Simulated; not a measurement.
Na, A15: geometry optimisation

Method: DFT, revPBE, plane waves (420 eV) with PAW, scalar-relativistic. (PAW data from PBE, frozen cores regenerated.)

k-point mesh 4×4×4, Fermi-Dirac smearing 0.1 eV, no spin polarisation. Cell and atoms relax.

Starting structure:

```yaml
crystal:
  lattice:
    - [6.7067694446, 0.0, 0.0]
    - [0.0, 6.7067694446, 0.0]
    - [0.0, 0.0, 6.7067694446]
  atoms:
    - { symbol: Na, position: [0.0, 0.0, 0.0] }
    - { symbol: Na, position: [0.5, 0.5, 0.5] }
    - { symbol: Na, position: [0.25, 0.0, 0.5] }
    - { symbol: Na, position: [0.75, 0.0, 0.5] }
    - { symbol: Na, position: [0.5, 0.25, 0.0] }
    - { symbol: Na, position: [0.5, 0.75, 0.0] }
    - { symbol: Na, position: [0.0, 0.5, 0.25] }
    - { symbol: Na, position: [0.0, 0.5, 0.75] }
hamiltonian:
  xc: revpbe
  pseudopotentials:
    kind: paw
    paw:
      Na: "pseudopotentials/Na.paw"
basis:
  ecutwfc: 420
  fft_grid_basis: typed
kpoints:
  mp_grid: { grid: [4, 4, 4], shift: [0, 0, 0] }
magnetization:
  spin_polarized: false
scf:
  occupations: { method: fermi_dirac, width: 0.1 }
relax:
  max_steps: 60
  f_tol: 0.01
  cell: {}
output:
  write_density: true
  write_potential: true
  elf: true
  volumetric_format: npy
```

Q: What cell does the relaxation end in?

A: Pm-3n with a = 6.816 Å; 39.59 Å³ per atom against 37.71 at the start (5.0 %).

Q: How much energy does the relaxation gain?

A: 2.2 meV per atom.

Path of the relaxation (the plane waves are chosen anew near the end, which can shift the energy a little):

| step | E − E(final) (meV/atom) | V (Å³/atom) | P (GPa) | max force (eV/Å) |
| --- | --- | --- | --- | --- |
| 0 | 2.21 | 37.709 | 0.38 | 0.000 |
| 1 | 1.34 | 38.134 | 0.29 | 0.000 |
| 2 | 0.01 | 39.588 | 0.02 | 0.000 |
| 3 | 0.00 | 39.588 | 0.01 | 0.000 |

The revPBE relaxation behind this (8 atoms in its input) took 7.3 s (wall time) on 4 threads of Arm Neoverse V1, with a peak memory of 0.63 GiB. Command: `dft run input.yaml --threads 4 --pin off --max-ram 8192MiB --backend cpu --events-out ev --progress --plain --runs-dir out`. The host was shared with other jobs. The program was a development build.
